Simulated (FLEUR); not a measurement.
# CoO: parallel and opposed starts

A self-consistent run ends on one state, which hangs on the start. Several orders of CoO are started in FLEUR and their energies compared.

Method: PBE; all-electron FLAPW, Dirac cores, scalar-relativistic bands, in FLEUR MaX-R8.1.

## (1) The starting structure

The structure is trigonal, space group R-3m (No. 166). The conventional cell has a = 3.011 Å, b = 3.011 Å, c = 7.320 Å, α = 90.00°, β = 90.00°, γ = 120.00°. Nearest to Co lie 6 O at 2.12 Å. Nearest to O lie 6 Co at 2.12 Å. Farther neighbours and most contacts between anions are not listed.

The cell comes from a database of computed structures and need not be the stable phase.

## (2) Order 1, typed as ferro +

The parallel start is the test of whether parallel moments hold.

inpgen writes inp.xml from crystal.txt; cutoffs, mixing, functional, smearing and local orbitals are then set in the file. The k list default-1 (kpts.xml, not shown) is a Γ-centred 8×8×8 mesh; where the ranks do not divide the number of points, some are split in two of half the weight.

Input file inp.xml:

```
<?xml version="1.0" encoding="UTF-8" standalone="no"?>
<fleurInput fleurInputVersion="0.39">
   <comment>
      CoO
   </comment>
   <calculationSetup>
      <cutoffs Kmax="4.26" Gmax="12.8" GmaxXC="12.8" numbands="0"/>
      <scfLoop itmax="90" minDistance="0.00002" maxIterBroyd="15" imix="Anderson" alpha="0.05" precondParam="0.0" spinf="2.0" sdNocoIR="T"/>
      <coreElectrons ctail="T" frcor="F" kcrel="0" coretail_lmax="0"/>
      <xcFunctional name="pbe" relativisticCorrections="F"/>
      <magnetism jspins="2"/>
      <soc l_soc="F" theta="0.0" phi="0.0" spav="F"/>
      <expertModes spex="0" secvar="F"/>
      <geometryOptimization l_f="F" forcealpha="1.0" forcemix="BFGS" epsdisp="0.00001" epsforce="0.00001"/>
      <ldaU l_linMix="F" mixParam="0.05" spinf="1.0"/>
   </calculationSetup>
   <cell>
      <bzIntegration valenceElectrons="23.0" mode="hist" fermiSmearingEnergy="0.00183747">
         <kPointListSelection listName="default-1"/>
         <xi:include xmlns:xi="http://www.w3.org/2001/XInclude" href="kpts.xml"> </xi:include>
      </bzIntegration>
      <xi:include xmlns:xi="http://www.w3.org/2001/XInclude" href="sym.xml"> </xi:include>
      <bulkLattice scale="1.0">
         <bravaisMatrix>
            <row-1>    2.8449251280691064     1.6425182885237120     4.6107936167605938</row-1>
            <row-2>   -2.8449251280691064     1.6425182885237120     4.6107936167605938</row-2>
            <row-3>    0.0000000000000000    -3.2850365770285270     4.6107936167605938</row-3>
         </bravaisMatrix>
      </bulkLattice>
   </cell>
   <atomSpecies>
      <species name="Cobalt (Co3.000" element="Co" atomicNumber="27">
         <mtSphere radius="2.5" gridPoints="827" logIncrement="0.015"/>
         <atomicCutoffs lmax="10" lnonsphr="8"/>
         <electronConfig flipSpins="F">
            <coreConfig>(1s1/2) (2s1/2) (2p1/2) (2p3/2)</coreConfig>
            <valenceConfig>(3s1/2) (3p1/2) (3p3/2) (4s1/2) (3d3/2) (3d5/2)</valenceConfig>
            <stateOccupation state="(3d3/2)" spinUp="2.0" spinDown="0.8"/>
            <stateOccupation state="(3d5/2)" spinUp="3.0" spinDown="1.2"/>
         </electronConfig>
         <energyParameters s="4" p="4" d="3" f="4"/>
         <lo type="SCLO" l="0" n="3" eDeriv="0"/>
         <lo type="SCLO" l="1" n="3" eDeriv="0"/>
      </species>
      <species name="Oxygen (O)" element="O" atomicNumber="8">
         <mtSphere radius="1.41" gridPoints="467" logIncrement="0.023"/>
         <atomicCutoffs lmax="6" lnonsphr="4"/>
         <electronConfig flipSpins="F">
            <coreConfig>(1s1/2)</coreConfig>
            <valenceConfig>(2s1/2) (2p1/2) (2p3/2)</valenceConfig>
            <stateOccupation state="(2p1/2)" spinUp="0.666667" spinDown="0.666667"/>
            <stateOccupation state="(2p3/2)" spinUp="1.333333" spinDown="1.333333"/>
         </electronConfig>
         <energyParameters s="2" p="2" d="3" f="4"/>
      </species>
   </atomSpecies>
   <atomGroups>
      <atomGroup species="Cobalt (Co3.000">
         <relPos label="                   1">.0000000000 .0000000000 .0000000000</relPos>
         <force calculate="T" relaxXYZ="TTT"/>
      </atomGroup>
      <atomGroup species="Oxygen (O)">
         <relPos label="                   2">1.000/2.000 1.000/2.000 1.000/2.000</relPos>
         <force calculate="T" relaxXYZ="TTT"/>
      </atomGroup>
   </atomGroups>
   <output dos="F" band="F" slice="F">
      <bandDOS minEnergy="-.5*Htr" maxEnergy="0.5*Htr" sigma="0.015" storeEVData="T"/>
      <plotting iplot="0" polar="F">
         <plot TwoD="T" vec1="  1.0  0.0  0.0" vec2="  0.0  1.0  0.0" vec3="  0.0  0.0  1.0" zero="  0.0  0.0  0.0" file="plot"/>
      </plotting>
      <moessbauerParams electricFieldGradient="F" isomerShift="F" coreHyperfine="F" valenceHyperfine="F"/>
   </output>
</fleurInput>
```

Input file crystal.txt:

```
CoO
&input film=F cartesian=F /
1.50546954452  0.86918324679  2.43992690620
-1.50546954452  0.86918324679  2.43992690620
0.00000000000  -1.73836649357  2.43992690620
1.8897261246
1.0 1.0 1.0

2
27 0.00000000000  0.00000000000  0.00000000000 : 3.000
8 0.50000000000  0.50000000000  0.50000000000

&kpt div1=8 div2=8 div3=8 gamma=T /
```

The run is started by

```
$ OMP_NUM_THREADS=1 inpgen -f crystal.txt > inpgen.log  # inp.xml is then edited as shown
$ OMP_NUM_THREADS=1 mpirun -n 4 fleur_MPI > fleur.log
```

What it wrote:

```text
Welcome to FLEUR        (www.flapw.de)
      MaX-Release 8.1          (www.max-centre.eu)

 ========== k-point set info ==========
 Selected k-point list: default-1
 k-point list type: mesh
 0 x 0 x 0
 Number of k points: 68

 ------------Calculation Setup---------------------------
 Number of MPI-tasks      :            4
 Number of PE/node        :            4
 Number of OMP-threads    :            1
 k-points in parallel     :            4
 pe's per k-point         :            1
 No of k-point loops      :           17
 Eigenvalue solver        :       lapack
 Number of basis functions:          188
 Approximate size of matrices (H+S) per k-point:         0.001 GB
 --------------------------------------------------------
 Iteration:     1   Distance:      24.56106039 me/bohr^3
 Iteration:     2   Distance:      21.48057593 me/bohr^3
 Iteration:     3   Distance:      14.83487520 me/bohr^3
 Iteration:     4   Distance:      14.11229893 me/bohr^3
 Iteration:     5   Distance:       9.11919559 me/bohr^3
 Iteration:     6   Distance:       7.69187338 me/bohr^3
 Iteration:     7   Distance:       2.71166117 me/bohr^3
 Iteration:     8   Distance:       2.46113435 me/bohr^3
 Iteration:     9   Distance:       1.28589492 me/bohr^3
 Iteration:    10   Distance:       0.26315430 me/bohr^3
 Iteration:    11   Distance:       0.13986711 me/bohr^3
 Iteration:    12   Distance:       0.10160319 me/bohr^3
 Iteration:    13   Distance:       0.08248895 me/bohr^3
 Iteration:    14   Distance:       0.08605508 me/bohr^3
 Iteration:    15   Distance:       0.06883770 me/bohr^3
 Iteration:    16   Distance:       0.06505991 me/bohr^3
 Iteration:    17   Distance:       0.02123245 me/bohr^3
 Iteration:    18   Distance:       0.00884011 me/bohr^3
 Iteration:    19   Distance:       0.00528177 me/bohr^3
 Iteration:    20   Distance:       0.00453176 me/bohr^3
 Iteration:    21   Distance:       0.00267988 me/bohr^3
 Iteration:    22   Distance:       0.00275318 me/bohr^3
 Iteration:    23   Distance:       0.00118996 me/bohr^3
 Iteration:    24   Distance:       0.00213492 me/bohr^3
 Iteration:    25   Distance:       0.00051239 me/bohr^3
 Iteration:    26   Distance:       0.00101541 me/bohr^3
 Iteration:    27   Distance:       0.00046171 me/bohr^3
 Iteration:    28   Distance:       0.00001486 me/bohr^3

 ********************************************************************
 Run finished successfully
 Stop message:
   all done
 ********************************************************************

--- out.xml (last complete iteration) ---
<iteration numberForCurrentRun="   28" overallNumber="   28">
         <energyParameters units="Htr">
            <atomicEP atomType="1" spin="1" branch="4s" branchLowest="-3.23" branchHighest="1.31" value="0.2051810766"/>
            <atomicEP atomType="1" spin="1" branch="4p" branchLowest="-1.88" branchHighest="1.84" value="0.3497195037"/>
            <atomicEP atomType="1" spin="1" branch="3d" branchLowest="-9.99" branchHighest="0.29" value="0.2160915375"/>
            <atomicEP atomType="1" spin="1" branch="4f" branchLowest="-9.99" branchHighest="3.09" value="0.6719405215"/>
            <loAtomicEP atomType="1" spin="1" branch="3s" branchLowest="-32.46" branchHighest="-3.23" value="-3.2315916447"/>
            <loAtomicEP atomType="1" spin="1" branch="3p" branchLowest="-27.71" branchHighest="-1.88" value="-1.8823044441"/>
            <atomicEP atomType="2" spin="1" branch="2s" branchLowest="-18.32" branchHighest="0.88" value="-0.4448217232"/>
            <atomicEP atomType="2" spin="1" branch="2p" branchLowest="-9.99" branchHighest="1.25" value="-0.0016387858"/>
            <atomicEP atomType="2" spin="1" branch="3d" branchLowest="-9.99" branchHighest="6.03" value="0.2749795305"/>
            <atomicEP atomType="2" spin="1" branch="4f" branchLowest="-9.99" branchHighest="10.48" value="0.4350843216"/>
            <atomicEP atomType="1" spin="2" branch="4s" branchLowest="-3.12" branchHighest="1.37" value="0.2089756728"/>
            <atomicEP atomType="1" spin="2" branch="4p" branchLowest="-1.77" branchHighest="1.90" value="0.3463060615"/>
            <atomicEP atomType="1" spin="2" branch="3d" branchLowest="-9.99" branchHighest="0.39" value="0.3020197139"/>
            <atomicEP atomType="1" spin="2" branch="4f" branchLowest="-9.99" branchHighest="3.15" value="0.6633976551"/>
            <loAtomicEP atomType="1" spin="2" branch="3s" branchLowest="-32.41" branchHighest="-3.12" value="-3.1201948021"/>
            <loAtomicEP atomType="1" spin="2" branch="3p" branchLowest="-27.67" branchHighest="-1.77" value="-1.7736650275"/>
            <atomicEP atomType="2" spin="2" branch="2s" branchLowest="-18.31" branchHighest="0.91" value="-0.4254711713"/>
            <atomicEP atomType="2" spin="2" branch="2p" branchLowest="-9.99" branchHighest="1.28" value="0.0129380794"/>
            <atomicEP atomType="2" spin="2" branch="3d" branchLowest="-9.99" branchHighest="6.06" value="0.2853595889"/>
            <atomicEP atomType="2" spin="2" branch="4f" branchLowest="-9.99" branchHighest="10.50" value="0.4454494985"/>
         </energyParameters>
         <bandgap value="0.0022463484" units="eV"/>
         <sumValenceSingleParticleEnergies value="-15.4095030533" units="Htr"/>
         <FermiEnergy value="0.3291227128" units="Htr"/>
         <valenceDensity>
            <mtCharges spin="1">
               <mtCharge atomType="1" total="9.4308723" s="1.1881400" p="3.2367239" d="4.9239877" f="0.0569665"/>
               <mtCharge atomType="2" total="2.3867064" s="0.7166491" p="1.6649205" d="0.0045114" f="0.0005261"/>
            </mtCharges>
            <mtCharges spin="2">
               <mtCharge atomType="1" total="6.8540592" s="1.1650919" p="3.2174983" d="2.3976637" f="0.0526524"/>
               <mtCharge atomType="2" total="2.1144383" s="0.6868852" p="1.4241954" d="0.0029664" f="0.0003449"/>
            </mtCharges>
            <spinDependentCharge spin="1" total="12.9391916" interstitial="1.1216128" mtSpheres="11.8175787"/>
            <spinDependentCharge spin="2" total="10.0608084" interstitial="1.0923109" mtSpheres="8.9684975"/>
            <totalCharge value="23.0000000000"/>
         </valenceDensity>
         <coreStates atomType="     1" atomicNumber=" 27" spin="1" kinEnergy="    624.6944840839" eigValSum="   -393.9933191587" lostElectrons=" 0.000000">
            <state n="1" l="0" j="0.5" energy="-278.3958845472" weight="1.0000000000"/>
            <state n="2" l="0" j="0.5" energy="-32.4587118219" weight="1.0000000000"/>
            <state n="2" l="1" j="0.5" energy="-28.0757460211" weight="1.0000000000"/>
            <state n="2" l="1" j="1.5" energy="-27.5314883842" weight="2.0000000000"/>
         </coreStates>
         <coreStates atomType="     1" atomicNumber=" 27" spin="2" kinEnergy="    625.2145990713" eigValSum="   -393.8235012112" lostElectrons=" 0.000000">
            <state n="1" l="0" j="0.5" energy="-278.3959461772" weight="1.0000000000"/>
            <state n="2" l="0" j="0.5" energy="-32.4066974027" weight="1.0000000000"/>
            <state n="2" l="1" j="0.5" energy="-28.0372639747" weight="1.0000000000"/>
            <state n="2" l="1" j="1.5" energy="-27.4917968282" weight="2.0000000000"/>
         </coreStates>
         <coreStates atomType="     2" atomicNumber="  8" spin="1" kinEnergy="     29.1491377884" eigValSum="    -18.3170261038" lostElectrons=" 0.000001">
            <state n="1" l="0" j="0.5" energy="-18.3170261038" weight="1.0000000000"/>
         </coreStates>
         <coreStates atomType="     2" atomicNumber="  8" spin="2" kinEnergy="     29.1629146852" eigValSum="    -18.3077462473" lostElectrons=" 0.000001">
            <state n="1" l="0" j="0.5" energy="-18.3077462473" weight="1.0000000000"/>
         </coreStates>
         <allElectronCharges>
            <spinDependentCharge spin="1" total="18.9391916" interstitial="1.1216132" mtSpheres="17.8175784"/>
            <spinDependentCharge spin="2" total="16.0608084" interstitial="1.0923113" mtSpheres="14.9684972"/>
            <totalCharge value="34.9999999991"/>
         </allElectronCharges>
         <magneticMomentsInMTSpheres units="muBohr">
            <globalMagMoment atomType="1" vec="0.00000   0.00000   2.57681"/>
            <localMagMoment atomType="1" vec="0.00000   0.00000   2.57681"/>
            <globalMagMoment atomType="2" vec="0.00000   0.00000   0.27227"/>
            <localMagMoment atomType="2" vec="0.00000   0.00000   0.27227"/>
         </magneticMomentsInMTSpheres>
         <moessbauerParams unitsHFF="kG" unitsIS="e/bohr^3" unitsEFG="Htr/bohr^2">
         </moessbauerParams>
         <totalEnergy value="    -1468.6861548828" units="Htr">
            <sumOfEigenvalues value="     -839.8510957743">
               <coreElectrons value="-824.4415927209"/>
               <valenceElectrons value="-15.4095030533"/>
            </sumOfEigenvalues>
            <densityCoulombPotentialIntegral value="-2240.3778976852"/>
            <densityEffectivePotentialIntegral value="-2328.8958374248"/>
            <chargeDenXCDenIntegral value="-68.2466675276"/>
            <FockExchangeEnergyValence value="0.0000000000"/>
            <FockExchangeEnergyCore value="0.0000000000"/>
            <atomTypeDependentContributions atomType="1">
               <electronNucleiInteractionDifferentMTs value="1669.5158358451"/>
               <MadelungTerm value="-8.4338140215"/>
            </atomTypeDependentContributions>
            <atomTypeDependentContributions atomType="2">
               <electronNucleiInteractionDifferentMTs value="86.3090648258"/>
               <MadelungTerm value="-5.0365654707"/>
            </atomTypeDependentContributions>
            <tkbTimesEntropy value="0.0012777957"/>
            <freeEnergy value="-1468.6874326784"/>
            <extrapolationTo0K value="-1468.6867937806"/>
         </totalEnergy>
         <densityConvergence units="me/bohr^3">
            <chargeDensity spin="1" distance="0.0000077743"/>
            <chargeDensity spin="2" distance="0.0000123965"/>
            <overallChargeDensity distance="0.0000148599"/>
            <spinDensity distance="0.0000144017"/>
         </densityConvergence>
      </iteration>
```

The job ended after 19 s (4 MPI ranks of AMD EPYC 9R45, shared host; peak memory 0.26 GiB; 75 s of CPU time).

This step gave:

```yaml
free_energy: -39965.0210 eV
program_s_band_gap_on_this_mesh_in_a_metal_only_a_level_spacing: 0.002246 eV
magnetization: 2.878 μB
final_state: ferromagnetic
largest_moment: 2.577 μB
```

After 28 cycles the largest moment stands at 2.58 μB.

[end of part 1 of 4]

[Logs and program files are shortened in this print: banners, set-up blocks, solver, clock and traceback lines can be left out without a mark of their own.]

[Logs are printed without paths, hosts, clocks, repeated set-up lines and the standing remarks that a program may print on its own settings, such as how far it seeks lower states.]

[Hosts, paths, dates, database ids (printed as entryN), source tags and the programs' standing remarks are cut or masked in the printed files.]

[Where a cell is said to come from a database of computed structures, the database is the Materials Project.]
